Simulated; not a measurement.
An input:

```yaml
crystal:
  lattice:
    - [0.0, 3.2840539893, 3.2840539893]
    - [3.2840539893, 0.0, 3.2840539893]
    - [3.2840539893, 3.2840539893, 0.0]
  atoms:
    - { symbol: Sn, position: [0.5, 0.5, 0.5] }
    - { symbol: Sn, position: [0.75, 0.75, 0.75] }
hamiltonian:
  xc: r2scan
  pseudopotentials:
    kind: paw
    paw:
      Sn: "pseudopotentials/Sn.paw"
basis:
  ecutwfc: 500
  fft_grid_basis: typed
kpoints:
  mp_grid: { grid: [8, 8, 8], shift: [0, 0, 0] }
magnetization:
  spin_polarized: false
scf:
  occupations: { method: fermi_dirac, width: 0.1 }
  lower_state_search: "off"
output:
  stress: true
```

and its output:

```
Engine: dft, aarch64-unknown-linux-gnu
Pseudopotentials: kind: paw
Pseudopotential: Sn, paw, valence charge 14, recommended cutoff 500 eV (meta_gga) 
Functional definition: r2SCAN
  parameter k0 = 0.174
  parameter k1 = 0.065
  parameter a1 = 4.9479
  exchange = r2scan_x(k0 = k0, k1 = k1, a1 = a1)
  correlation = r2scan_c
Crystal: 2 atoms, lattice volume = 70.837 Å³
Basis set: ecut = 500 eV, 1807 PW (Γ), exchange–correlation on 144×144×144 points (64 copies of the dense FFT grid, shifted against one another)
Bands: 18, of which v1, the nominal top of the filled ones, is band 14 counted from 1 (13 counted from 0)
Symmetry: 48 space group operations
Space group: Fd-3m (ITA 227), of the structure as read, at distance tolerance 4.1e-5 Å
k-points: 29 of 512
Non-local potential: Sn, projectors of the file, l = 0: 2, l = 1: 2, l = 2: 2, l = 3: 2
PAW form: soft (Blöchl's): semilocal exchange-correlation on the pseudo side does not see the compensation charge
PAW frozen core: Sn, regenerated for the run's functional (the file was generated under x = pbe(κ = 0.804, μ = 0.2195149727645171), c = pbe(β = 0.06672455060314922))
PAW one-centre angular grid: Sn, 590 points (default); XC on 249 of its mesh's 2787 points in the sphere
Initial density: superposition of atomic densities (neutral atoms: chi_scale 0, normalization atom), corrected by the library's trained network
Initial wavefunctions: pseudopotential atomic-orbital guess
Functional: x = r2scan, c = r2scan; τ floored in thin density (d = 2e-4 eV/Å³)
SCF iter   1: F=-12077.275352 eV  HF=-12077.267821 eV  |F-HF|=7.53e-3  |Δ(HF+E_count)|=         —  Δρ=4.86e-3  dr2=7.09e-3  dr2_τ=4.46e-3  ethr=1.77e-3  ⟨swp⟩=5.9  Hψ=2872  notcnv=0
SCF iter   2: F=-12077.275228 eV  HF=-12077.275108 eV  |F-HF|=1.19e-4  |Δ(HF+E_count)|=   7.29e-3  Δρ=1.80e-3  dr2=1.08e-3  dr2_τ=2.22e-5  ethr=2.53e-5  ⟨swp⟩=2.0  Hψ=1363  notcnv=0
SCF iter   3: F=-12077.275253 eV  HF=-12077.275314 eV  |F-HF|=6.11e-5  |Δ(HF+E_count)|=   2.06e-4  Δρ=6.53e-4  dr2=1.39e-4  dr2_τ=4.79e-6  ethr=3.86e-6  ⟨swp⟩=2.7  Hψ=1059  notcnv=0
SCF iter   4: F=-12077.275285 eV  HF=-12077.275287 eV  |F-HF|=1.62e-6  |Δ(HF+E_count)|=   2.70e-5  Δρ=7.45e-5  dr2=2.38e-6  dr2_τ=8.54e-8  ethr=4.95e-7  ⟨swp⟩=2.5  Hψ=1040  notcnv=0
SCF iter   5: F=-12077.275286 eV  HF=-12077.275286 eV  |F-HF|=1.37e-8  |Δ(HF+E_count)|=   1.02e-6  Δρ=6.06e-6  dr2=1.44e-8  dr2_τ=4.16e-10  ethr=8.50e-9  ⟨swp⟩=2.0  Hψ=931  notcnv=0
SCF iter   6: F=-12077.275286 eV  HF=-12077.275286 eV  |F-HF|=1.56e-10  |Δ(HF+E_count)|=   1.69e-8  Δρ=6.97e-7  dr2=3.40e-10  dr2_τ=2.07e-11  ethr=5.15e-11  ⟨swp⟩=2.7  Hψ=1721  notcnv=0
SCF 1 converged in 6 iterations: F = -12077.275286 eV  dr2 = 3.40e-10
SCF converged after 6 iterations
Free energy (F): -12077.275286 eV
Harris-Foulkes:  -12077.275286 eV  (|F-HF|=1.56e-10)
Internal energy: -12077.269495 eV  (E = F + TS)
E sigma→0 (E₀):  -12077.272390 eV
Entropy (-TS):   -0.005791 eV (-2.896 meV/atom)
Fermi energy:    7.284943 eV
--- Per-component energies (eV) ---
  E_band       = -277.996597
  E_kinetic    = 373.242199
  E_local      = -2346.122742  (includes V_loc(G=0)·N_el)
  E_nonlocal   = -64.911526
  E_hartree    = 1343.649077
  E_xc         = -747.767640
  E_vxc        = -207.212785  (∫ρ·V_xc dr)
  E_paw        = -8322.110477  (= ΣΔE_a)
  E_vpaw       = -733.579552  (= ΣTr[D̂ρ^β])
  E_aug_tail   = -0.000001  (compensation charges beyond the density's cutoff)
  E_vtau       = 13.290630  (kinetic-family band-sum trace: ∫τ·v_τ [+ j·A + Jᵃ·Aᵃ] dr)
  E_ewald      = -2314.719024
  E_core_change = 1.470640  (= ΣΔE_core)
  E_smearing   = -0.005791  (= −TS)
  E_closure    = 0.000000  (closes the sum)
  Σ components = -12077.275286   (vs F -12077.275286, Δ=0.00e0)
--- Stress (GPa, compression-positive) ---
        0.012416       0.000000      -0.000000
        0.000000       0.012416      -0.000000
       -0.000000      -0.000000       0.012416
  P = ⅓ Tr σ = 0.0124 GPa (0.124 kbar)
```

Command:

```sh
dft run input.yaml --threads 2 --pin off --max-ram 5120MiB --backend cpu --events-out ev --progress --plain --runs-dir out
```

On 2 threads of Arm Neoverse V1 (shared host) this took about 3.3 s of wall time and 6.3 s of CPU time, with 0.54 GiB at the peak.
